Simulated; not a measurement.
**In3GaN4: the band gap up the ladder of functionals**

An exercise on one series of results from a longer session: the logs are not shown, and one member is left open.

The runs shown are made with an electronic-structure code. PAW datasets, plane waves. Note: simulated data, non-magnetic, for a generated structure that need not be the stable one.

### The structure to begin with

The cell was relaxed beforehand with r2SCAN.

It is orthorhombic, Amm2 (No. 38); a = 3.442 Å, b = 6.898 Å, c = 9.770 Å in the conventional setting, 14.50 Å³ an atom. Ga has 4 N at 1.97–2.04 Å; In has 4 N at 2.12–2.20 Å; In has 4 N at 2.11–2.16 Å; N has 2 Ga at 2.04 Å and 2 In at 2.20 Å; N has 1 Ga at 1.97 Å and 3 In at 2.16 Å.

Structure file:

```
CELL_PARAMETERS angstrom
3.44168 0.00000 0.00000
0.00000 3.44907 4.88514
0.00000 -3.44907 4.88514
ATOMIC_POSITIONS crystal
Ga 0.00000 0.99856 0.99856
In 0.50000 0.00040 0.49993
In 0.50000 0.49993 0.00040
In 0.00000 0.49937 0.49937
N 0.50000 0.11081 0.11081
N 0.00000 0.11733 0.64855
N 0.00000 0.64855 0.11733
N 0.50000 0.62506 0.62506
```

Set-up of the first run:

input.yaml

```yaml
crystal:
  lattice:
    - [3.4416769424, 0.0, 0.0]
    - [0.0, 3.4490710891, 4.8851350817]
    - [0.0, -3.4490710891, 4.8851350817]
  atoms:
    - { symbol: Ga, position: [0.0, -0.0014439219, -0.0014439219] }
    - { symbol: In, position: [0.5, 0.0003961637, 0.4999266663] }
    - { symbol: In, position: [0.5, 0.4999266663, 0.0003961637] }
    - { symbol: In, position: [0.0, 0.499372769, 0.499372769] }
    - { symbol: "N", position: [0.5, 0.1108138358, 0.1108138358] }
    - { symbol: "N", position: [0.0, 0.1173276943, 0.6485494459] }
    - { symbol: "N", position: [0.0, 0.6485494459, 0.1173276943] }
    - { symbol: "N", position: [0.5, 0.6250573469, 0.6250573469] }
kpoints:
  mp_grid: { grid: [8, 4, 4] }
  band_path:
    path:
      - [[0.0, 0.0, 0.0], [4.172998733564e-35, 0.5, 0.5], [-2.250480494369e-34, 0.6253790246801, 0.3746209753199]]
      - [[-7.971081972022e-34, 0.3746209753199, -0.3746209753199], [0.0, 0.0, 0.0], [0.5, -9.841568472246e-34, 1.152393122891e-33], [0.5, 0.3746209753199, -0.3746209753199]]
      - [[0.5, 0.6253790246801, 0.3746209753199], [0.5, 0.5, 0.5], [4.172998733564e-35, 0.5, 0.5]]
      - [[0.0, 0.0, 0.0], [-5.110781233196e-34, 0.5, 4.462447769447e-17], [0.5, 0.5, 4.462447769447e-17], [0.5, -9.841568472246e-34, 1.152393122891e-33], [0.5, 0.5, 0.5]]
    npoints: 10
hamiltonian:
  xc: pbe
scf:
  occupations: { method: fermi_dirac, width: 0.02 }
  n_extra_bands: 6
output:
  forces: true
  stress: true
  eigenvalues: true
```

Launch:

```sh
> dft run input.yaml --threads 4 --pin off --max-ram 6451MiB --backend cpu --events-out ev --progress --plain --runs-dir out
```

Steps of the session up to this table: Band structure with PBE; r2SCAN; HSE06; PBE+SOC.

One table of the session follows, with a row left open; its other results are not shown here.

```
  level  gap (eV)
    PBE      0.00
 r2SCAN      0.14
  HSE06         ?
PBE+SOC      0.00
```

Estimate the missing values for HSE06.

As computed: gap (eV): 0.82. In the column «gap (eV)» it is the highest.

Meshes: PBE 8×4×4, r2SCAN 8×4×4, HSE06 4×4×4, PBE+SOC 8×4×4

To keep in mind: Warnings in the runs' records: stress scf threshold loose, stress exchange threshold loose.

Time and hardware: 4 timed runs behind this (inputs of 8 atoms) took 8.6 s to 2.3 min of wall time each, on 4 threads of Intel Xeon Platinum 8259CL (Skylake/Cascade Lake). Among them: PBE band structure, 8.6 s; r2SCAN single point, 12 s; HSE06 single point, 2.3 min. This isn't a like-for-like benchmark. The hosts were shared with other jobs. The program was a development build.
